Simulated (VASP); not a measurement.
The system is LuAs.

```
Lu As
1.0
     0.00000    2.83929    2.83929
     2.83929    0.00000    2.83929
     2.83929    2.83929    0.00000
Lu As
1 1
Direct
  0.00000 0.00000 0.00000
  0.50000 0.50000 0.50000
```

The cell was built by a generator and needn't be a form met in nature.

Base run:

```yaml
Program: VASP 6.6.1
Functional: r2SCAN
Potentials_or_basis: VASP PAW PBE potentials, release 64 (Lu, As)
Cutoff: 520 eV
k_mesh: 6 × 6 × 6
Occupations: fermi-dirac, width 0.02 eV
Spin: no spin polarisation
```

Its results: band gap on the k mesh none (metal or under the smearing width); pressure 0.5 GPa.

Task: The run is repeated on the same cell with these changes: functional from r2SCAN to PBEsol; further incar settings from ALGO = Normal; EDIFF = 1e-06; NBANDS = 22 to ALGO = Fast; EDIFF = 1e-06; NBANDS = 22. What comes out?

Result: Band gap on the k mesh none (metal or under the smearing width); pressure -2.4 GPa.

Caveats: the PAW data sets were made with another functional, which shifts forces and pressure a little.

Wall times with 2 atoms in the input: PBEsol single point, 19 s; r2SCAN single point, 33 s. They ran on one MPI rank of Intel Xeon 6975P-C (Granite Rapids). Launch command: `mpirun -np 1 vasp_std > vasp.out`. The times give a sense of scale, and aren't a controlled comparison. The hosts were shared, so the times are rough.
